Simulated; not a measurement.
The elements of this relaxed trial crystal are hidden behind letters.

```
lattice vectors (Å)
   4.1855    0.0000    0.0000
   0.0000    4.9731    0.0000
   0.0000    0.0000    7.2607
fractional positions
X 0.0000 0.0000 0.6961
X 0.0000 0.0000 0.3039
X 0.5000 0.5000 0.6836
X 0.5000 0.5000 0.3164
Z 0.5000 0.0000 0.5000
Z 0.6697 0.5000 0.0000
Z 0.8317 0.7510 0.0000
Z 0.6673 0.0000 0.0000
Z 0.8317 0.2490 0.0000
Z 0.3327 0.0000 0.0000
Z 0.1683 0.7510 0.0000
Z 0.3303 0.5000 0.0000
Z 0.1683 0.2490 0.0000
Z 0.0000 0.5000 0.5000
```

The calculation used an electronic-structure code, DFT PBE, scalar-relativistic, plane waves, PAW. Cutoff 420 eV, Γ-centred 8×6×4 mesh (14-atom cell), Gaussian smearing of 0.10 eV, no spin polarisation.

* Space group: Pmmm (No. 47)
* Conventional cell: a = 4.186 Å, b = 4.973 Å, c = 7.261 Å
* Volume per atom: 10.80 Å³
* Density: 9.16 g/cm³
* Energy over the elements: +0.36 eV/atom
* Gap on the 8×6×4 mesh of the 14-atom cell: 0 eV (a metal)

Energies are uncorrected and count from the elements' standard states at the same level.

Question: X is a d-block element of period 6 and Z is a p-block element of period 2. Which elements are they?

Answer: X = Hf, Z = C, so the formula is Hf2C5. Density times volume gives a mean mass of 9.16 × 10.80/1.6605 = 59.6 u per atom, and this set has 59.6 u. Hf on its first site has 8 C at 2.53–2.63 Å, 1 Hf at 2.85 Å and 2 C at 2.87 Å; Hf on its second site has 4 C at 2.40–2.48 Å, 1 Hf at 2.67 Å and 6 C at 2.82–2.96 Å; around C on a site of symmetry mmm lie 4 Hf at 2.53 Å, 4 Hf at 2.82 Å and 4 C at 3.25 Å; 4 more sites not described. Other sets within the hints have nearly the same mass, so mass alone doesn't settle it; this one was computed.

These runs have no spin–orbit coupling, which can matter for Hf. Symmetry constrained the relaxation, so the result can be a saddle point. Another cell of the same search, in C2, lies 0.32 eV/atom lower, so this cell isn't the stable form at this level.

Cost: 3 of the runs behind this (PBE cell relaxation; inputs of 7 to 14 atoms) needed 2.5 to 9.7 min of wall time each, on one thread of Intel Xeon Platinum 8259CL (Skylake/Cascade Lake). Launch command: `dft run input.yaml --threads 1 --pin off --max-ram 2560MiB --backend cpu --events-out ev --progress --plain --runs-dir out`. The hosts were shared with other jobs. The program was a development build.
